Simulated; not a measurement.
Free-standing sheet of GdSeI, relaxed with PBE+D3(BJ):

```
Gd Se I
1.0
     4.10053    0.00000    0.00000
    -2.05027    3.55116    0.00000
     0.00000    0.00000   32.00000
Gd Se I
1 1 1
Direct
  0.00000 0.00000 0.50749
  0.33333 0.66667 0.55379
  0.33333 0.66667 0.43872
```

All runs: unnamed code, plane waves and PAW. First level: PBE+D3(BJ), scalar-relativistic. Settings: cutoff 420 eV, Γ-centred mesh 9×9×1 on the computed 3-atom cell, Gaussian smearing of 0.02 eV; collinear spin with starting moments 7.6 0.0 0.0 μB. No periodic images along c.

```
Band gap on the sampled k points                  : 1.60 eV
Least direct gap                                  : 1.70 eV
Ionisation potential from the Kohn-Sham band edge : 6.93 eV (top face), 6.11 eV (bottom face)
Electron affinity from the Kohn-Sham band edge    : 5.33 eV (top face), 4.51 eV (bottom face)
Moment                                            : 7.00 μB per cell
```

(1) What does PBE+D3(BJ) with spin-orbit coupling give at the same atoms (9×9×1 mesh, 420 eV, moments along c)?

The easy axis wasn't searched, and levels with spin-orbit coupling depend on the moments' direction.

Without a Hubbard U the f levels lie too near the Fermi level, so gaps, band edges and the localisation of f electrons are unreliable. The sheet is a generated trial structure of the 1H type, which may not exist.

Results:

(1) Band gap on the sampled k points 1.38 eV; least direct gap 1.38 eV (the gap is direct); ionisation potential from the Kohn-Sham band edge 6.84 eV (top face), 6.00 eV (bottom face); electron affinity from the Kohn-Sham band edge 5.46 eV (top face), 4.62 eV (bottom face).

Spin-orbit coupling narrows the gap by 0.22 eV: against the vacuum the valence top moves by +0.09 eV and the conduction bottom by -0.14 eV.

Wall times with 3 atoms in the input: PBE+D3(BJ) single point, 40 s; PBE+D3(BJ) single point with spin-orbit coupling, 1.8 min. They ran on 4 threads of Intel Xeon 6975P-C (Granite Rapids). Launch command: `dft run input.yaml --threads 4 --pin off --max-ram 10240MiB --backend cpu --events-out ev --progress --plain --runs-dir out`. The times give a sense of scale, and aren't a controlled comparison. The hosts were shared with other jobs. The program was a development build.
